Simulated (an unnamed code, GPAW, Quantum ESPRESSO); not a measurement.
# Photoemission of a BP sheet with a substitutional Fe in every 18 sites, part 2 of 3

What would XPS and angle-resolved spectra of a BP sheet with a substitutional Fe in every 18 sites look like?

unnamed code, Quantum ESPRESSO 7.5 and GPAW 26.7.0; DFT, PBE, plane-wave PAW, default files, scalar-relativistic (the session's first sound run).

So far, work function, upper face (eV): step 3 (relaxation) 4.49.

### Step 4. Bands, DOS and potential (continued)

The DOS has structure finer than the step of the table below, so its rows give means over 1 eV, whole bins alone (the curve runs from -15.6 to 4.62 eV). Peaks (eV: height): total -3.3: 14.4, -2.6: 13.6, -1.4: 12.1, 4.0: 16.3; P 3p -7.9: 4.07, -3.3: 6.21, -2.6: 5.15, -1.4: 5.02; B 2p -11.1: 3.69, -3.3: 6.70, -2.6: 5.91, 1.7: 5.92; Fe 3d -2.7: 2.20, -1.8: 3.51, -1.4: 3.82, 0.0: 4.15; P 3s -13.5: 2.55, -12.6: 2.54, -11.1: 5.40, 4.0: 2.16.

* holds the states left over by the projection beside any projected weight of its own. Table of DOS by E, zero at the Fermi level; means over each step; 7 of 8 lines; values in states/eV/cell:

| E (eV) | total | P 3p | B 2p | Fe 3d | P 3s | B 2s | Fe 4p* |
| --- | --- | --- | --- | --- | --- | --- | --- |
| -15 | 0 | 0 | 0 | 0 | 0 | 0 | 0 |
| -14 | 0.881 | 0.0210 | 0.0482 | 3.5e-4 | 0.450 | 0.344 | 2.2e-5 |
| -13 | 4.25 | 0.274 | 0.608 | 0.00250 | 1.98 | 1.30 | 2.6e-4 |
| -12 | 4.81 | 0.396 | 1.19 | 0.00561 | 2.16 | 0.980 | 0.0270 |
| -11 | 5.77 | 0.264 | 1.95 | 0.00843 | 2.87 | 0.623 | 0.0550 |
| -10 | 0.294 | 0.00451 | 0.118 | 1.6e-4 | 0.163 | 0.00766 | 0.00195 |
| -9 | 0.285 | 0.151 | 0.0114 | 6.1e-4 | 0.00129 | 0.111 | 0.00443 |
| -8 | 6.05 | 3.02 | 0.651 | 0.0279 | 0.171 | 2.03 | 0.0880 |
| -7 | 3.78 | 1.71 | 0.727 | 0.0311 | 0.259 | 0.979 | 0.0455 |
| -6 | 4.41 | 1.93 | 1.45 | 0.0524 | 0.237 | 0.644 | 0.0520 |
| -5 | 5.55 | 2.43 | 2.17 | 0.109 | 0.209 | 0.534 | 0.0630 |
| -4 | 9.18 | 4.34 | 4.05 | 0.186 | 0.139 | 0.282 | 0.142 |
| -3 | 11.4 | 4.62 | 5.05 | 1.07 | 0.0755 | 0.286 | 0.144 |
| -2 | 10.1 | 3.36 | 3.74 | 2.67 | 0.0272 | 0.129 | 0.0986 |
| -1 | 6.39 | 2.94 | 1.48 | 1.87 | 0.0172 | 0.0169 | 0.0492 |
| 0 | 3.27 | 0.890 | 0.597 | 1.65 | 0.0307 | 0.0153 | 0.0533 |
| 1 | 5.06 | 0.544 | 2.63 | 0.965 | 0.0911 | 0.346 | 0.358 |
| 2 | 6.84 | 1.50 | 3.52 | 0.723 | 0.0744 | 0.355 | 0.557 |
| 3 | 6.81 | 1.42 | 2.29 | 0.105 | 0.708 | 0.790 | 1.21 |
| 4 | 10.8 | 1.77 | 2.56 | 0.115 | 1.12 | 1.03 | 4.06 |

Sums over each group's atoms; a table of it gives point samples, which can step over narrow peaks. DOS of the group against E, zero at the Fermi level; 7 of 10 lines; values in states/eV:

| E (eV) | next shell: P 3p | far: B 2p | centre: Fe 3d | centre: B 2p | far: P 3p | next shell: P 3s | far: B 2s |
| --- | --- | --- | --- | --- | --- | --- | --- |
| -15 | 0 | 0 | 0 | 0 | 0 | 0 | 0 |
| -14 | 4.7e-4 | 4.8e-4 | 1.9e-5 | 0.00101 | 7.1e-5 | 0.0167 | 0.0158 |
| -13 | 0.178 | 0.370 | 0.00199 | 0.146 | 0.0710 | 1.14 | 0.899 |
| -12 | 0.317 | 0.961 | 0.00572 | 0.288 | 0.104 | 1.73 | 0.701 |
| -11 | 0.278 | 2.35 | 0.0132 | 0.508 | 0.0490 | 2.77 | 0.437 |
| -10 | 1.2e-4 | 0.00657 | 4.2e-6 | 0.00287 | 1.1e-5 | 0.0129 | 1.4e-4 |
| -9 | 9.9e-5 | 8.5e-6 | 0 | 0 | 4.0e-5 | 0 | 7.0e-5 |
| -8 | 2.71 | 0.654 | 0.0342 | 0.223 | 1.01 | 0.152 | 1.75 |
| -7 | 1.36 | 0.616 | 0.0310 | 0.239 | 0.511 | 0.264 | 0.641 |
| -6 | 0.992 | 0.797 | 0.0272 | 0.144 | 0.296 | 0.112 | 0.201 |
| -5 | 1.92 | 1.82 | 0.127 | 0.530 | 0.766 | 0.202 | 0.317 |
| -4 | 3.42 | 3.17 | 0.159 | 1.12 | 1.26 | 0.104 | 0.199 |
| -3 | 2.84 | 2.16 | 0.769 | 1.65 | 0.750 | 0.0510 | 0.113 |
| -2 | 2.34 | 1.93 | 2.78 | 1.82 | 0.803 | 0.0266 | 0.0417 |
| -1 | 2.06 | 0.548 | 1.33 | 0.445 | 0.703 | 0.0169 | 0.00516 |
| 0 | 1.20 | 0.0709 | 3.07 | 0.0513 | 0.260 | 0.0640 | 0.0140 |
| 1 | 0.386 | 1.32 | 1.01 | 1.11 | 0.101 | 0.104 | 0.104 |
| 2 | 0.958 | 1.80 | 0.750 | 1.53 | 0.391 | 0.0611 | 0.0706 |
| 3 | 1.11 | 1.58 | 0.0921 | 0.747 | 0.351 | 0.487 | 0.619 |
| 4 | 1.66 | 2.37 | 0.142 | 0.878 | 0.622 | 1.40 | 0.994 |

This run's widths, added to any smearing of the DOS itself: Gaussian 0.15 eV, Lorentzian 0.05 eV plus 0.05 an eV of depth. Intensity against binding energy, zero at the Fermi level; values in % of the maximum within 13 eV:

| binding energy (eV) | 21.2 eV | 60 eV | 900 eV | 1486.7 eV | 9251.7 eV |
| --- | --- | --- | --- | --- | --- |
| -1.0 | 0.952 | 0.928 | 1.08 | 1.15 | 0.393 |
| -0.5 | 1.49 | 1.74 | 1.90 | 1.93 | 0.521 |
| 0.0 | 18.3 | 46.0 | 43.8 | 39.7 | 5.17 |
| 0.5 | 32.3 | 45.5 | 44.0 | 40.6 | 5.12 |
| 1.0 | 36.3 | 47.6 | 51.6 | 49.7 | 7.60 |
| 1.5 | 75.2 | 97.3 | 96.0 | 89.7 | 12.3 |
| 2.0 | 83.9 | 87.7 | 84.5 | 79.8 | 13.1 |
| 2.5 | 95.8 | 71.1 | 73.6 | 73.1 | 14.8 |
| 3.0 | 76.5 | 43.6 | 50.3 | 53.2 | 14.7 |
| 3.5 | 92.7 | 38.3 | 50.7 | 56.5 | 16.6 |
| 4.0 | 70.8 | 27.2 | 39.6 | 45.6 | 14.9 |
| 4.5 | 41.8 | 16.9 | 25.5 | 30.4 | 12.1 |
| 5.0 | 42.4 | 18.2 | 28.5 | 34.7 | 15.4 |
| 5.5 | 43.4 | 18.6 | 29.5 | 36.1 | 16.4 |
| 6.0 | 26.2 | 12.1 | 20.9 | 26.5 | 13.6 |
| 6.5 | 22.3 | 11.5 | 20.9 | 26.9 | 14.7 |
| 7.0 | 23.9 | 13.5 | 25.1 | 32.4 | 17.3 |
| 7.5 | 28.6 | 17.3 | 31.3 | 39.6 | 19.5 |
| 8.0 | 29.9 | 18.8 | 33.8 | 41.8 | 18.4 |
| 8.5 | 15.7 | 10.6 | 19.4 | 24.2 | 11.2 |
| 9.0 | 4.81 | 3.33 | 7.22 | 9.96 | 6.65 |
| 9.5 | 3.17 | 2.32 | 6.46 | 9.87 | 8.45 |
| 10.0 | 4.42 | 3.10 | 10.8 | 17.5 | 16.8 |
| 10.5 | 11.5 | 7.22 | 28.2 | 47.0 | 47.0 |
| 11.0 | 20.2 | 14.7 | 57.5 | 96.0 | 96.2 |
| 11.5 | - | 14.1 | 53.1 | 87.8 | 86.6 |
| 12.0 | - | 13.5 | 48.8 | 80.1 | 78.0 |
| 12.5 | - | 12.9 | 46.1 | 75.3 | 72.8 |
| 13.0 | - | 11.2 | 40.2 | 65.5 | 63.1 |
| 13.5 | - | 8.91 | 32.3 | 52.7 | 50.8 |
| 14.0 | - | 3.79 | 13.6 | 22.2 | 21.4 |
| 14.5 | - | 1.65 | 5.81 | 9.44 | 9.05 |
| 15.0 | - | 0.963 | 3.32 | 5.38 | 5.12 |
| 15.5 | - | 0.655 | 2.21 | 3.57 | 3.38 |

Maxima picked by a test of local sharpness, so broad peaks and shoulders can be missing; peaks within 0.45 eV of a curve's cut are left out. Valence peaks, by row, the first 40 of 50 rows:

```csv
photon energy (eV),binding energy (eV),height (% of the maximum within 13 eV),main shell,its share (%)
21.2,7.9,30.78,B 2s,38.36
21.2,6.2,29.17,B 2p,58.17
21.2,5.45,44.5,B 2p,67.93
21.2,3.35,96.27,B 2p,75.94
21.2,2.6,100,B 2p,69.09
21.2,1.45,75.57,B 2p,49.75
21.2,0.55,33.66,B 2p,48.52
21.2,0.1,25.08,Fe 3d,70.09
60,11.15,15.49,P 3s,46.78
60,7.9,19.21,B 2s,45.58
60,6.25,14.45,P 3p,35.51
60,5.4,19.13,P 3p,36.65
60,3.3,41.66,Fe 3d,34.34
60,2.6,72.57,Fe 3d,65.53
60,1.75,97.78,Fe 3d,83.21
60,1.4,100,Fe 3d,82.75
60,0.9,49.03,Fe 3d,78.56
60,0.55,46.45,Fe 3d,84.35
60,0.1,62.54,Fe 3d,93.37
900,11.15,60.01,P 3s,88.6
900,7.9,34.53,P 3p,52.82
900,6.25,25.78,P 3p,49.98
900,5.45,30.13,P 3p,58.75
900,3.35,53.46,P 3p,65.74
900,2.6,75.43,Fe 3d,53.72
900,1.75,92.95,Fe 3d,74.59
900,1.4,100,Fe 3d,70.51
900,0.9,53.8,Fe 3d,61.01
900,0.1,59.6,Fe 3d,83.48
1487,11.1,100,P 3s,92.17
1487,7.9,42.87,P 3p,47.88
1487,6.25,33.14,P 3p,43.75
1487,5.45,36.85,P 3p,54.05
1487,3.35,59.43,P 3p,66.55
1487,2.6,75.15,Fe 3d,45.78
1487,1.75,86.13,Fe 3d,68.35
1487,1.4,93.74,Fe 3d,63.87
1487,0.9,51.94,Fe 3d,53.66
1487,0.1,54.11,Fe 3d,78.07
9252,11.1,100,P 3s,97.31
```

From the Fermi level. Table of planar mean, electrostatic potential by z:

z (Å), planar mean, electrostatic potential (eV) and a bar from the least value:
```
      0.0        4.7 ##############################
      0.5        4.9 ##############################
      1.0        5.0 ##############################
      1.5        5.0 ##############################
      2.0        5.0 ##############################
      2.5        5.0 ##############################
      3.0        5.0 ##############################
      3.5        5.0 ##############################
      4.0        5.0 ##############################
      4.5        4.9 ##############################
      5.0        4.8 ##############################
      5.5        4.2 #############################
      6.0        1.7 ##########################
      6.5       -8.3 #############
      7.0      -19.0 
      7.5      -10.5 ###########
      8.0       -0.2 ########################
      8.5        3.2 ############################
      9.0        4.2 #############################
      9.5        4.4 #############################
     10.0        4.5 #############################
     10.5        4.5 #############################
     11.0        4.5 #############################
     11.5        4.5 #############################
     12.0        4.5 #############################
     12.5        4.5 #############################
     13.0        4.5 #############################
     13.5        4.5 #############################
     14.0        4.5 #############################
```

The intensity has structure finer than the step of the table below, so its rows give means over 1 eV, whole bins alone (the curve runs from -15.6 to 1.43 eV). Peaks (eV: height): Fe L-alpha -1.7: 99.9; B K -11.1: 31.7, -3.4: 99.8; B K, E along x -11.1: 47.5, -3.5: 103, -2.6: 87.0; B K, E along y -11.1: 47.5, -3.5: 103, -2.6: 86.5; B K, E along z -1.5: 119.

Shapes are the site's partial DOS without matrix elements, which overweights lines from ligand s bands. The intensity by emission energy less the core level's binding energy, zero at the Fermi level; means over each step; 7 of 10 lines; values in % of the unpolarised maximum:

```
emission energy less the core level's binding energy (eV)  Fe L-alpha   B K  B K, E along x  B K, E along y  B K, E along z  P K-beta  P K-beta, E along x
                                                      -15       0.131  1.06            1.56            1.56          0.0759      1.31                 1.74
                                                      -14       0.176  3.25            4.83            4.82          0.0926      2.64                 3.70
                                                      -13       0.265  11.0            16.5            16.5           0.115      5.79                 8.38
                                                      -12       0.390  21.0            31.5            31.5           0.144      8.05                 11.7
                                                      -11       0.478  27.1            40.6            40.6           0.185      7.28                 10.4
                                                      -10       0.431  7.53            11.2            11.2           0.228      6.64                 9.35
                                                       -9       0.638  3.74            5.45            5.45           0.322      17.4                 25.3
                                                       -8        1.45  12.0            17.8            17.8           0.526      45.9                 67.7
                                                       -7        2.05  15.8            23.3            23.3           0.844      42.6                 62.0
                                                       -6        3.25  27.0            39.7            39.7            1.71      44.8                 63.7
                                                       -5        5.78  41.6            59.1            59.1            6.57      57.5                 75.6
                                                       -4        11.6  73.4            77.6            77.6            65.0      85.3                 83.4
                                                       -3        40.6  90.4            86.0            85.6            99.7      92.5                 68.8
                                                       -2        88.0  71.5            55.4            55.6             103      76.7                 33.5
                                                       -1        69.0  30.3            7.61            7.85            75.5      58.8                 10.4
                                                        0        36.4  6.58            1.96            2.00            15.6      21.6                 4.44
```

Shapes are the site's partial DOS without matrix elements, which overweights lines from ligand s bands. Emission peaks, by row:

| line | energy (eV) | height (%) |
| --- | --- | --- |
| Fe L-alpha | -1.65 | 100 |
| B K | -11.1 | 31.83 |
| B K | -7.2 | 15.94 |
| B K | -5.35 | 42.26 |
| B K | -3.4 | 100 |
| B K | -2.6 | 93.01 |
| B K | -0.6 | 21.05 |
| B K, E along x | -11.1 | 47.67 |
| B K, E along x | -7.2 | 23.53 |
| B K, E along x | -5.35 | 61.84 |
| B K, E along x | -3.45 | 103.1 |
| B K, E along x | -2.6 | 87.45 |
| B K, E along y | -11.1 | 47.64 |
| B K, E along y | -7.2 | 23.54 |
| B K, E along y | -5.35 | 61.79 |
| B K, E along y | -3.45 | 103.1 |
| B K, E along y | -2.6 | 86.98 |
| B K, E along z | -2.6 | 104.6 |
| B K, E along z | -1.45 | 119.9 |
| B K, E along z | -0.6 | 55.74 |
| P K-beta | -7.8 | 50.44 |
| P K-beta | -3.45 | 100 |
| P K-beta, E along x | -7.8 | 74.37 |
| P K-beta, E along x | -5.2 | 76.97 |
| P K-beta, E along x | -3.6 | 89.21 |
| P K-beta, E along y | -7.8 | 74.32 |
| P K-beta, E along y | -5.2 | 76.95 |
| P K-beta, E along y | -3.6 | 89.34 |
| P K-beta, E along z | -1.4 | 184.2 |
| P L2,3 | -11.15 | 100 |
| P L2,3 | -7.15 | 11.63 |
| P L2,3 | -6.3 | 11.29 |

The broadened DOS, unweighted empty DOS by E, zero at the Fermi level; read off at these points:

```
E (eV)  broadened DOS, unweighted empty DOS (states/eV/cell)
 -0.93                                                7.1e-5
 -0.82                                                4.8e-4
 -0.62                                                0.0122
 -0.53                                                0.0452
 -0.42                                                 0.137
 -0.23                                                 0.705
 -0.12                                                  1.20
 -0.03                                                  1.72
  0.17                                                  2.30
  0.28                                                  2.40
  0.38                                                  2.53
  0.57                                                  3.20
  0.68                                                  3.65
  0.78                                                  4.09
  0.97                                                  4.91
  1.07                                                  5.35
  1.18                                                  5.85
  1.38                                                  7.05
  1.48                                                  7.73
  1.57                                                  8.34
  1.68                                                  8.66
  1.88                                                  7.89
  1.98                                                  6.98
  2.08                                                  6.05
  2.27                                                  4.85
  2.38                                                  4.62
  2.48                                                  4.52
  2.67                                                  4.56
  2.77                                                  4.90
  2.88                                                  5.60
  3.08                                                  7.61
  3.17                                                  8.37
  3.27                                                  8.71
  3.48                                                  8.68
  3.58                                                  8.92
  3.67                                                  9.65
  3.88                                                  11.9
  3.98                                                  12.5
```

The spectra weight each projected shell by its atomic cross section (Dirac–Hartree–Slater) and angular factor, for unpolarised light with the analyser at 54.7° from the beam. Broadening, on top of any smearing of the DOS itself: a Gaussian of 0.15 eV and a Lorentzian of 0.05 eV plus 0.05 times the binding energy (full widths), Fermi edge at 300 K. Each atom is damped by exp[−depth/(λ cos θ)], θ = 75° from the normal, λ from the universal curve. Curves are cut 10 eV under the photon energy, above any shell that the free atom's threshold puts out of reach, or at the lower edge of the window: 11.2 eV at 21.2 eV, 15.6 eV at 60 eV, 15.6 eV at 900 eV, 15.6 eV at 1486.7 eV and 15.6 eV at 9251.7 eV. A star in tables and legends marks shells that hold the states left over by the projection (1.0 % of the filled ones), a stand-in for orbitals that the files don't project on. Dipole terms alone, which is rough above 3 keV; no background, satellites or final-state effects.

How the area divides among the shells (%):

```
shell  21.2 eV  60 eV  900 eV  1486.7 eV  9251.7 eV
Fe 4s      0.0    0.1     0.8        1.2        3.8
Fe 3d     12.1   50.0    27.9       18.9        2.1
 B 2s      7.9   11.1     8.1        7.9        5.3
 B 2p     61.7   13.6     0.7        0.4        0.0
 P 3s      0.4    6.6    31.5       43.5       79.1
 P 3p     17.6   18.7    30.7       27.6        9.4
```

Cross sections used, in Mb an electron:

```csv
shell,21.2 eV,60 eV,900 eV,1486.7 eV,9251.7 eV
Fe 4s,0.051,0.045,8.3e-4,3.2e-4,5.5e-6
Fe 3d,0.89,1.3,0.0023,3.9e-4,2.3e-7
B 2s,0.80,0.29,5.9e-4,1.4e-4,5.0e-7
B 2p,1.6,0.12,1.7e-5,2.4e-6,1.4e-9
P 3s,0.075,0.18,0.0022,7.5e-4,7.2e-6
P 3p,0.40,0.17,7.2e-4,1.6e-4,2.9e-7
```

The largest force component on a free atom is 0.028 eV/Å, so the atoms are at rest for these settings too. At the Fermi level the DOS is 6.29 states/eV a cell, and on the broadened curves Fe 3d holds 65 % of the total there.

### Step 5. The same cell in Quantum ESPRESSO

This step: DFT, PBE, plane waves, ultrasoft GBRV pseudopotentials, scalar-relativistic (Quantum ESPRESSO 7.5).

The main run's cell is run in Quantum ESPRESSO, with other potentials, to see which digits hang on the program.

Input file scf.in:

```
&control
  calculation = 'scf'
  prefix = 'pes'
  outdir = './tmp'
  pseudo_dir = './pp'
  tprnfor = .true.
  tefield = .true.
  dipfield = .true.
/
&system
  ibrav = 0
  nat = 18
  ntyp = 4
  ecutwfc = 40.0
  ecutrho = 200.0
  occupations = 'smearing'
  nbnd = 63
  smearing = 'fd'
  degauss = 0.0022
  nspin = 2
  starting_magnetization(1) = 0.188
  starting_magnetization(2) = 0.1
  edir = 3
  emaxpos = 0.98
  eopreg = 0.04
  eamp = 0.0
/
&electrons
  conv_thr = 1.1e-07
  mixing_beta = 0.3
  electron_maxstep = 120
  mixing_mode = 'local-TF'
/
ATOMIC_SPECIES
Fe 55.8450 fe_pbe_v1.5.uspp.F.UPF
B 10.8100 b_pbe_v1.4.uspp.F.UPF
B1 10.8100 b_pbe_v1.4.uspp.F.UPF
P 30.9738 p_pbe_v1.5.uspp.F.UPF
CELL_PARAMETERS angstrom
 9.630000000 0.000000000 0.000000000
 -4.815000000 8.339824638 0.000000000
 0.000000000 0.000000000 14.619139032
ATOMIC_POSITIONS crystal
Fe 0.555565512 0.443537515 0.534739460
B 0.769303910 0.551058262 0.484363422
B1 0.778895291 0.222262039 0.478659397
P 0.223238800 0.778027078 0.481079930
P 0.887227073 0.775425046 0.480166526
B1 0.111876440 0.222304708 0.478779393
B 0.450224010 0.551160484 0.483182496
B1 0.111737566 0.555160268 0.480700781
P 0.225715199 0.113791075 0.479107110
P 0.556580503 0.775496437 0.479442205
P 0.887266344 0.444617321 0.480133906
B 0.450078686 0.231609364 0.482080436
P 0.225834614 0.444703168 0.479607364
B1 0.111613257 0.889260105 0.480265189
P 0.889923260 0.111342617 0.474959467
B1 0.778887438 0.889384193 0.478774847
P 0.556573102 0.113774962 0.478705791
B1 0.446088968 0.889327431 0.479623532
K_POINTS automatic
6 6 1 0 0 0
```

The run is started by

```console
> OMP_NUM_THREADS=1 mpirun -n 8 pw.x -nk 4 -in scf.in > scf.out
```

This step gave:

| Item | Value |
| --- | --- |
| free energy | -5874.3781 eV |
| Fermi energy | -2.214 eV |
| absolute magnetization | 2.59 μB |
| magnetization | 1 μB |

The cell carries a net spin moment of 1.00 μB and an absolute one of 2.59 μB.

[end of part 2 of 3]

[Logs are printed without paths, hosts, clocks, repeated set-up lines and the standing remarks that a program may print on its own settings, such as how far it seeks lower states.]

[Hosts, paths, dates, database ids (printed as entryN), source tags and the programs' standing remarks are cut or masked in the printed files.]

[Maps of the electrostatic potential energy from the unnamed code leave out the sawtooth potential of an applied field or a dipole correction, so their vacuum need not be flat; work functions include it.]
